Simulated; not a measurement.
System: FeF2, 6 atoms in the cell.

Theory: PBE, all-electron LAPW, point nucleus.

k-mesh 4×4×6 Γ-centred; Fermi–Dirac smearing of 0.05 eV; starting moments Fe1 4, Fe2 -4 μB.

```
CELL_PARAMETERS angstrom
4.70000 0.00000 0.00000
0.00000 4.70000 0.00000
0.00000 0.00000 3.31000
ATOMIC_POSITIONS crystal
Fe 0.00000 0.00000 0.00000
Fe 0.50000 0.50000 0.50000
F 0.30000 0.30000 0.00000
F 0.70000 0.70000 0.00000
F 0.80000 0.20000 0.50000
F 0.20000 0.80000 0.50000
```

Q: What pressure does the calculation give?

A: The pressure is 2.60 GPa, so at these settings the cell is compressed and would expand.

The k-mesh is modest, so these values aren't fully converged in k. One magnetic order was tried; another may lie lower.
